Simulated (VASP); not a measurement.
# GaBi (F-43m) in VASP: notebook

Runs on GaBi. Level: PBEsol. Tasks: single point.

All numbers are computed with VASP 6.6.1; they aren't measurements. Logs are shortened: lines on timing, memory, paths and dates and some standing lists are left out, and cuts for length are marked.

## (1) The crystal as given

Symmetry: F-43m, No. 216, cubic system. Conventional cell: a = 6.295 Å, b = 6.295 Å, c = 6.295 Å, α = 90.00°, β = 90.00°, γ = 90.00°. Around Ga (site symmetry -43m) lie 4 Bi at 2.73 Å. Around Bi (site symmetry -43m) lie 4 Ga at 2.73 Å.

The cell comes from a database or a generator and needn't be the stable form of this composition.

## (2) Single point, PBEsol

INCAR

```
PREC     = Accurate       # precision mode
ENCUT    = 520            # plane-wave cutoff, eV
EDIFF    = 1E-6           # SCF threshold, eV
ISMEAR   = 0              # smearing method
SIGMA    = 0.05           # smearing width, eV
LREAL    = F              # projectors in reciprocal space
LASPH    = T              # aspherical terms in the spheres
NELM     = 60             # most SCF steps
ALGO     = Normal         # electronic algorithm
ISIF     = 2              # what is computed and relaxed
LWAVE    = F              # write WAVECAR
LCHARG   = F              # write CHGCAR
GGA      = PS             # functional
NBANDS   = 21             # bands
```

KPOINTS

```
Automatic mesh
0
Gamma
  6 6 6
```

POSCAR

```
GaBi
1.0
    0.0000000000      3.1476958876      3.1476958876
    3.1476958876      0.0000000000      3.1476958876
    3.1476958876      3.1476958876      0.0000000000
Ga Bi
1 1
Direct
    0.0000000000      0.0000000000      0.0000000000
    0.2500000000      0.2500000000      0.2500000000
```

Potentials or basis: VASP PAW PBE potentials, release 64 (Ga_d, Bi_d).

Run with:

```sh
$ cat potpaw_PBE.64/Ga_d/POTCAR potpaw_PBE.64/Bi_d/POTCAR > POTCAR
$ mpirun -np 1 vasp_std > vasp.out
```

OUTCAR:

```text
PREC = Accurate
   ENCUT = 520
   EDIFF = 1E-6
   ISMEAR = 0
   LREAL = F
   LASPH = T
   NELM = 60
   ISIF = 2
   GGA = PS

 ion  position               nearest neighbor table
   1  0.000  0.000  0.000-   2 2.73   2 2.73   2 2.73   2 2.73
   2  0.250  0.250  0.250-   1 2.73   1 2.73   1 2.73   1 2.73

  LATTYP: Found a face centered cubic cell.
 ALAT       =     6.2953917752

  Lattice vectors:

 A1 = (   0.0000000000,   3.1476958876,   3.1476958876)
 A2 = (   3.1476958876,   0.0000000000,   3.1476958876)
 A3 = (   3.1476958876,   3.1476958876,   0.0000000000)

Analysis of symmetry for initial positions (statically):
=====================================================================
 Subroutine PRICEL returns:
 Original cell was already a primitive cell.

 Routine SETGRP: Setting up the symmetry group for a
 face centered cubic supercell.

 Subroutine GETGRP returns: Found 24 space group operations
 (whereof 24 operations were pure point group operations)
 out of a pool of 48 trial point group operations.

The static configuration has the point symmetry T_d .

Analysis of symmetry for dynamics (positions and initial velocities):
=====================================================================
 Subroutine PRICEL returns:
 Original cell was already a primitive cell.

 Routine SETGRP: Setting up the symmetry group for a
 face centered cubic supercell.

 Subroutine GETGRP returns: Found 24 space group operations
 (whereof 24 operations were pure point group operations)
 out of a pool of 48 trial point group operations.

The dynamic configuration has the point symmetry T_d .

 Subroutine INISYM returns: Found 24 space group operations
 (whereof 24 operations are pure point group operations),
 and found     1 'primitive' translations

----------------------------------------------------------------------------------------

                                     Primitive cell

  volume of cell :      62.3747

  direct lattice vectors                    reciprocal lattice vectors
     0.000000000  3.147695888  3.147695888    -0.158846349  0.158846349  0.158846349
     3.147695888  0.000000000  3.147695888     0.158846349 -0.158846349  0.158846349
     3.147695888  3.147695888  0.000000000     0.158846349  0.158846349 -0.158846349

  length of vectors
     4.451514214  4.451514214  4.451514214     0.275129947  0.275129947  0.275129947

  position of ions in fractional coordinates (direct lattice)
     0.000000000  0.000000000  0.000000000
     0.250000000  0.250000000  0.250000000

  ion indices of the primitive-cell ions
   primitive index   ion index
                 1           1
                 2           2

----------------------------------------------------------------------------------------

 KPOINTS: Automatic mesh

Automatic generation of k-mesh.
 Grid dimensions read from file:
 generate k-points for:    6    6    6

 Generating k-lattice:

  Cartesian coordinates                     Fractional coordinates (reciprocal lattice)
    -0.026474392  0.026474392  0.026474392     0.166666667  0.000000000  0.000000000
     0.026474392 -0.026474392  0.026474392     0.000000000  0.166666667  0.000000000
     0.026474392  0.026474392 -0.026474392     0.000000000  0.000000000  0.166666667

  Length of vectors
     0.045854991  0.045854991  0.045854991

  Shift w.r.t. Gamma in fractional coordinates (k-lattice)
     0.000000000  0.000000000  0.000000000

 Subroutine IBZKPT returns following result:
 ===========================================

 Found     16 irreducible k-points:

 Following reciprocal coordinates:
            Coordinates               Weight
  0.000000  0.000000  0.000000      1.000000
  0.166667  0.000000  0.000000      8.000000
  0.333333  0.000000  0.000000      8.000000
  0.500000  0.000000  0.000000      4.000000
  0.166667  0.166667  0.000000      6.000000
  0.333333  0.166667  0.000000     24.000000
[... 8 lines left out ...]
 -0.333333  0.333333  0.166667     24.000000
 -0.333333  0.500000  0.166667     12.000000
   k-points           NKPTS =     16   k-points in BZ     NKDIM =     16   number of bands    NBANDS=     21
   number of dos      NEDOS =    301   number of ions     NIONS =      2
   total plane-waves  NPLWV =  46656
   dimension x,y,z NGX =    36 NGY =   36 NGZ =   36
   dimension x,y,z NGXF=    72 NGYF=   72 NGZF=   72
   ions per type =               1   1
   NGX,Y,Z   is equivalent  to a cutoff of  13.44, 13.44, 13.44 a.u.
   NGXF,Y,Z  is equivalent  to a cutoff of  26.89, 26.89, 26.89 a.u.
 SYSTEM =  unknown system
   PREC   = accura    normal or accurate (medium, high low for compatibility)
   ISTART =      0    job   : 0-new  1-cont  2-samecut
   ICHARG =      2    charge: 1-file 2-atom 10-const
   ISPIN  =      1    spin polarized calculation?
   LNONCOLLINEAR =      F non collinear calculations
   LSORBIT =      F    spin-orbit coupling
   LASPH  =      T    aspherical Exc in radial PAW
   ENCUT  =  520.0 eV  38.22 Ry    6.18 a.u.   8.28  8.28  8.28*2*pi/ulx,y,z
   NELM   =     60;   NELMIN=  2; NELMDL= -5     # of ELM steps
   EDIFF  = 0.1E-05   stopping-criterion for ELM
   LREAL  =      F    real-space projection
   EDIFFG = 0.1E-04   stopping-criterion for IOM
   NSW    =      0    number of steps for IOM
   IBRION =     -1    ionic relax: 0-MD 1-quasi-New 2-CG
   NFREE  =      0    steps in history (QN), initial steepest desc. (CG)
   ISIF   =      2    stress and relaxation
   ISYM   =      2    0-nonsym 1-usesym 2-fastsym
   POTIM  = 0.5000    time-step for ionic-motion
   TEBEG  =    0.0;   TEEND  =   0.0 temperature during run
   PSTRESS=    0.0 pullay stress
   NELECT =      28.0000    total number of electrons
   NUPDOWN=      -1.0000    fix difference up-down
   EMIN   =  10.00;   EMAX   =-10.00  energy-range for DOS
   EFERMI =   0.00;   METHOD = LEGACY
   ISMEAR =     0;   SIGMA  =   0.05  broadening in eV -4-tet -1-fermi 0-gaus
   EFERMI_NEDOS =   21; number of points for ismear=-14 and -15
   IALGO  =     38    algorithm
   IMIX   =      4    mixing-type and parameters
     AMIX     =   0.40;   BMIX     =  1.00
     AMIX_MAG =   1.60;   BMIX_MAG =  1.00
  volume/ion in A,a.u.               =      31.19       210.46
  Fermi-wavevector in a.u.,A,eV,Ry     =   1.253501  2.368774 21.378361  1.571265
  Thomas-Fermi vector in A             =   2.387351
   LORBIT       =      0    0 simple, 1 ext, 2 COOP (PROOUT), +10 PAW based schemes
   GGA     = PS    functional components
   LHFCALC =     F    Hartree Fock is set to
   AEXX    =    0.0000 exact exchange contribution
   IVDW    =     0    specifies the selected vdW correction
   LEPSILON=     F    determine dielectric tensor
   LRPA    =     F    only Hartree local field effects (RPA)
 non-spin polarized calculation
 Gauss-broadening in eV      SIGMA  =   0.05
  energy-cutoff  :      520.00
  volume of cell :       62.37
 maximum number of plane-waves:      1694
 NGX is ok and might be reduce to    36
   NGX = 17   NGY = 17   NGZ = 17

 number of electron      28.0000003 magnetization

 Free energy of the ion-electron system (eV)
  ---------------------------------------------------
  ext. energy  EPLUGINS =         0.00000000
  ---------------------------------------------------
  free energy    TOTEN  =        -7.50743456 eV

  energy without entropy =       -7.50628728  energy(sigma->0) =       -7.50686092

 E-fermi :   4.3757     XC(G=0):  -9.2853

 val. band max:        4.3341998704   @ k =   0.5000   0.0000   0.0000
 cond. band min:       4.5317279606   @ k =   0.3333   0.0000   0.0000
 fundamental gap:      0.1975280902
 Fermi energy:         4.3757093886

 k-point     1 :       0.0000    0.0000    0.0000
  band No.  band energies     occupation
      1     -17.9478      2.00000
      2     -17.9478      2.00000
      3     -17.9478      2.00000
      4     -17.9082      2.00000
      5     -17.9082      2.00000
      6     -10.4431      2.00000
[... 13 lines left out ...]
     20      13.5520      0.00000
     21      13.5549      0.00000

 k-point     2 :       0.1667    0.0000    0.0000
  band No.  band energies     occupation
      1     -17.9477      2.00000
      2     -17.9458      2.00000
      3     -17.9458      2.00000
      4     -17.9077      2.00000
      5     -17.9077      2.00000
      6     -10.4553      2.00000
[... 13 lines left out ...]
     20      12.2630      0.00000
     21      12.2630      0.00000

 k-point     3 :       0.3333    0.0000    0.0000
  band No.  band energies     occupation
      1     -17.9475      2.00000
      2     -17.9423      2.00000
      3     -17.9423      2.00000
      4     -17.9061      2.00000
      5     -17.9061      2.00000
      6     -10.4780      2.00000
[... 13 lines left out ...]
     20      12.6763      0.00000
     21      12.6763      0.00000

 k-point     4 :       0.5000    0.0000    0.0000
  band No.  band energies     occupation
      1     -17.9475      2.00000
      2     -17.9408      2.00000
      3     -17.9408      2.00000
      4     -17.9051      2.00000
      5     -17.9051      2.00000
      6     -10.4887      2.00000
[... 13 lines left out ...]
     20      13.6729      0.00000
     21      14.0636      0.00000

 k-point     5 :       0.1667    0.1667    0.0000
  band No.  band energies     occupation
      1     -17.9503      2.00000
      2     -17.9437      2.00000
      3     -17.9437      2.00000
      4     -17.9094      2.00000
      5     -17.9058      2.00000
      6     -10.4621      2.00000
[... 13 lines left out ...]
     20      11.4432      0.00000
     21      13.8557      0.00000
[... 190 lines left out ...]
     20      14.3291      0.00000
     21      15.7338      0.00000

 k-point    14 :       0.5000    0.3333    0.1667
  band No.  band energies     occupation
      1     -17.9500      2.00000
      2     -17.9396      2.00000
      3     -17.9357      2.00000
      4     -17.9095      2.00000
      5     -17.9027      2.00000
      6     -10.4948      2.00000
[... 13 lines left out ...]
     20      13.2574      0.00000
     21      14.9629      0.00000

 k-point    15 :      -0.3333    0.3333    0.1667
  band No.  band energies     occupation
      1     -17.9469      2.00000
      2     -17.9419      2.00000
      3     -17.9337      2.00000
      4     -17.9086      2.00000
      5     -17.9031      2.00000
      6     -10.5012      2.00000
[... 13 lines left out ...]
     20      14.5729      0.00000
     21      14.8993      0.00000

 k-point    16 :      -0.3333    0.5000    0.1667
  band No.  band energies     occupation
      1     -17.9517      2.00000
      2     -17.9376      2.00000
      3     -17.9313      2.00000
      4     -17.9109      2.00000
      5     -17.9010      2.00000
      6     -10.5057      2.00000
[... 13 lines left out ...]
     20      14.4894      0.00000
     21      15.3458      0.00000

------------------------ aborting loop because EDIFF is reached ----------------------------------------

  FORCE on cell =-STRESS in cart. coord.  units (eV):
  Direction    XX          YY          ZZ          XY          YZ          ZX
  --------------------------------------------------------------------------------------
  -------------------------------------------------------------------------------------
  Total        0.3499858      0.3499858      0.3499858      0.0000000     -0.0000000      0.0000000
  in kB        8.9898551      8.9898551      8.9898551      0.0000000     -0.0000000      0.0000000
  external PRESSURE =       8.9898551 kB  Pullay stress =       0.0000000 kB

 VOLUME and BASIS-vectors are now :
 -----------------------------------------------------------------------------
  energy-cutoff  :      520.00
  volume of cell :       62.37
      direct lattice vectors                 reciprocal lattice vectors
     0.000000000  3.147695888  3.147695888    -0.158846349  0.158846349  0.158846349
     3.147695888  0.000000000  3.147695888     0.158846349 -0.158846349  0.158846349
     3.147695888  3.147695888  0.000000000     0.158846349  0.158846349 -0.158846349

 POSITION                                       TOTAL-FORCE (eV/Angst)
 -----------------------------------------------------------------------------------
      0.00000      0.00000      0.00000         0.000000     -0.000000      0.000000
      1.57385      1.57385      1.57385        -0.000000      0.000000     -0.000000
 -----------------------------------------------------------------------------------
    total drift:                                0.000000      0.000000      0.000000

  FREE ENERGIE OF THE ION-ELECTRON SYSTEM (eV)
  ---------------------------------------------------
  free  energy   TOTEN  =        -7.5074345647 eV

  energy  without entropy=       -7.5062872841  energy(sigma->0) =       -7.50686092
```

It took 14 s on 1 thread of Intel Xeon Platinum 8559C (Emerald Rapids), shared host; peak memory 0.2 GiB.

What came out:

```yaml
Free_energy: -7.5074 eV
Pressure: 0.9 GPa
Band_gap_on_the_k_mesh: none (metal or under the smearing width)
```

Caveat: the PAW data sets were made with another functional, which shifts forces and pressure a little; spin-orbit coupling is left out, which moves the levels of the heavy elements.

## (3) Single point, PBEsol

This run uses another cell than the first one, of 31.83 Å³/atom, 1.021 times its volume.

INCAR

```
ALGO = Fast ; EDIFF = 1E-6
ENCUT = 520 ; GGA = PS
ISIF = 2 ; ISMEAR = 0
LASPH = T ; LCHARG = T
LELF = T ; LREAL = F
LVHAR = T ; LWAVE = F
NBANDS = 21 ; NELM = 60
PREC = Accurate ; SIGMA = 0.05
```

KPOINTS

```
k-points
0
Gamma
  6 6 6
```

POSCAR

```
GaBi
1.0
    0.0000000000      3.1691298680      3.1691298680
    3.1691298680      0.0000000000      3.1691298680
    3.1691298680      3.1691298680      0.0000000000
Ga Bi
1 1
Direct
    0.0000000000      0.0000000000      0.0000000000
    0.2500000000      0.2500000000      0.2500000000
```

Potentials or basis: VASP PAW PBE potentials, release 64 (Ga_d, Bi_d).

Run with:

```sh
$ cat potpaw_PBE.64/Ga_d/POTCAR potpaw_PBE.64/Bi_d/POTCAR > POTCAR
$ mpirun -np 1 vasp_std > vasp.out
```

Wall time 19 s (1 thread of Intel Xeon Platinum 8559C (Emerald Rapids), shared host); peak memory 0.2 GiB.

Results (log left out):

```
Free energy            : -7.5109 eV
Pressure               : 0.0 GPa
Band gap on the k mesh : none (metal or under the smearing width)
```

Levels at points of the mesh, in eV from the Fermi level:
```
           k point  band 11  band 12  band 13  band 14  band 15  band 16  band 17  band 18
(0.00, 0.00, 0.00)   -12.02    -1.51     0.35     0.35     0.35     3.01     3.01     3.01
(0.50, 0.00, 0.00)   -10.84    -6.05    -0.78    -0.78    -0.07     4.01     4.01     6.21
(0.50, 0.50, 0.00)   -10.35    -6.38    -2.14    -2.14     1.15     1.26     8.43     8.43
```

Caveat: the PAW data sets were made with another functional, which shifts forces and pressure a little; spin-orbit coupling is left out, which moves the levels of the heavy elements.

## (4) Single point, PBEsol

This run uses another cell than the first one, of 30.83 Å³/atom, 0.989 times its volume.

INCAR

```
SYSTEM = GaBi
PREC = Accurate ; ENCUT = 520
EDIFF = 1E-6 ; ISMEAR = 0
SIGMA = 0.05 ; LREAL = .False.
LASPH = .True. ; NELM = 60
ALGO = Normal ; ISIF = 2
LWAVE = .False. ; LCHARG = .True.
GGA = PS ; LELF = .True.
LVHAR = .True. ; NBANDS = 21
```

KPOINTS

```
Automatic mesh
0
Gamma
  6 6 6
  0 0 0
```

POSCAR

```
GaBi
1.0
    0.0000000000      3.1357047820      3.1357047820
    3.1357047820      0.0000000000      3.1357047820
    3.1357047820      3.1357047820      0.0000000000
Ga Bi
1 1
Direct
    0.0000000000      0.0000000000      0.0000000000
    0.2500000000      0.2500000000      0.2500000000
```

Run with:

```sh
$ cat potpaw_PBE.64/Ga_d/POTCAR potpaw_PBE.64/Bi_d/POTCAR > POTCAR
$ mpirun -np 1 vasp_std > vasp.out
```

It took 15 s on 1 thread of Intel Xeon Platinum 8559C (Emerald Rapids), shared host; peak memory 0.2 GiB.

Results (log left out):

* Free energy: -7.5023 eV
* Pressure: 1.4 GPa
* Band gap on the k mesh: none (metal or under the smearing width)

Levels at points of the mesh, in eV from the Fermi level:
```tsv
k point	band 10	band 11	band 12	band 13	band 14	band 15	band 16	band 17	band 18	band 19
(0.00, 0.00, 0.00)	-14.80	-12.21	-1.33	0.36	0.36	0.36	3.02	3.02	3.02	5.16
(0.50, 0.00, 0.00)	-14.80	-10.95	-6.19	-0.82	-0.82	-0.03	4.03	4.03	6.19	9.24
(0.50, 0.50, 0.00)	-14.80	-10.43	-6.51	-2.24	-2.24	1.14	1.21	8.64	8.64	9.85
```

Caveat: the PAW data sets were made with another functional, which shifts forces and pressure a little; spin-orbit coupling is left out, which moves the levels of the heavy elements.

## (5) Overview

```tsv
cell	gap on the mesh (eV)	pressure (GPa)
F-43m, 31.19 Å³/atom	none	0.9
F-43m, 31.83 Å³/atom	none	0.0
F-43m, 30.83 Å³/atom	none	1.4
```

Alike in all rows: task single point; level PBEsol; potentials or basis VASP PAW PBE potentials, release 64 (Ga_d, Bi_d); no spin polarisation; k mesh 6 × 6 × 6; cutoff (eV) 520; smearing gaussian 0.05 eV.

Every run on the cell as given and a fine mesh finds a metal.

Caveats: the PAW data sets were made with another functional, which shifts forces and pressure a little; spin-orbit coupling is left out, which moves the levels of the heavy elements.

Total energies depend on the potentials used, so only differences within one code and one set of settings carry meaning.
